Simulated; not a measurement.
## NaLaS₂, a cell with some sites substituted

```
S La Na
1.0
     4.14506   -0.08982    0.07390
    -2.15032    3.62435   -0.03526
    -1.97247    1.24139    7.05133
S La Na
2 1 1
Direct
  0.26658 0.77430 0.79747
  0.75367 0.22887 0.22455
  0.98786 0.00247 0.00237
  0.53040 0.48319 0.50784
```

Level: r2SCAN, no spin polarisation; 500 eV; 5×5×3 (shifted by 0.5, 0.5, 0 steps) mesh; fermi-dirac occupations (width 0.1 eV); the program, fixed geometry.

Band edges: Within 0.7 eV of the edges, the states project mainly on S p (87 %) below the gap and on La d (69 %) above it.
Charges: Bader charges in e: Na +0.88, La +1.88, S -1.38. In the mean La gives up most and S takes most.
Stress: The pressure is 3.2 GPa (compression positive), so with the atoms held at these fractions the cell would first expand; the forces are large, so a full relaxation may end otherwise. The principal stresses -1.6, 3.5, 7.8 GPa differ, so its shape would change too.
Electronic structure: The gap on the k mesh is 2.88 eV; the mesh may miss the band edges, so the true gap of this level can be smaller.

Origin: a cell with some sites substituted, so it need not be a known compound. Caveats: an odd or shifted mesh can miss the band edges, so this level's true gap may be smaller; atoms or cell far from equilibrium; f levels without a U or exact exchange are poorly placed.

The run behind this (4 atoms in its input) took 52 s of wall time on 2 threads (processor not recorded). The program was a development build.
